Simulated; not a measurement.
A run of the program is set up as follows.

Contents of input.yaml:

```yaml
crystal:
  lattice:
    - [3.1795331, 0.0, 0.0]
    - [-1.58976655, 2.75355644, 0.0]
    - [0.0, 0.0, 4.43149073]
  atoms:
    - { symbol: Cu, position: [0.0, 0.0, 0.0] }
    - { symbol: Cu, position: [0.0, 0.0, 0.5] }
    - { symbol: O, position: [0.3333333333, 0.6666666667, 0.25] }
    - { symbol: O, position: [0.6666666667, 0.3333333333, 0.75] }
hamiltonian:
  xc: blyp
  pseudopotentials: { kind: paw }
  dispersion: d3bj
kpoints:
  mp_grid: { grid: [10, 10, 6] }
scf:
  occupations: { method: fermi_dirac, width: 0.05 }
output:
  forces: true
  stress: true
  eigenvalues: true
relax:
  f_tol: 0.01
  max_steps: 40
  cell: { stress_tol: 0.05 }
```

Potentials or basis: built-in PAW.

Run with:

```bash
$ dft run input.yaml --threads 2 --pin off --max-ram 5632MiB --backend cpu --events-out ev --progress --plain --runs-dir out
```

(1) Predict the relaxed volume.

(2) Predict the relaxed cell.

(3) What does it give for the space group after relaxing (to 0.05 Å)?

Results:

(1) 9.52 Å³/atom.

(2) a = 2.946 Å, b = 2.946 Å, c = 5.067 Å, α = 90.00°, β = 90.00°, γ = 120.00°.

(3) P6_3/mmc (No. 194).

Caveat: the pressure holds a Pulay correction of +1.0 GPa for the finite cutoff; the run has no spin polarisation; semilocal functionals often make such compounds metallic where correlation or magnetic order opens a gap, which also shifts bond lengths; pairwise dispersion overbinds metals, which lowers pressure and volume; the PAW data sets come from PBE, with cores solved anew for the run's functional, which leaves a small shift of forces and pressure.

The BLYP+D3(BJ) cell relaxation behind this (4 atoms in its input) took 41 s on 2 threads of Intel Xeon Platinum 8259CL (Skylake/Cascade Lake), with a peak memory of 0.42 GiB. The host was shared, and the program was a development build.
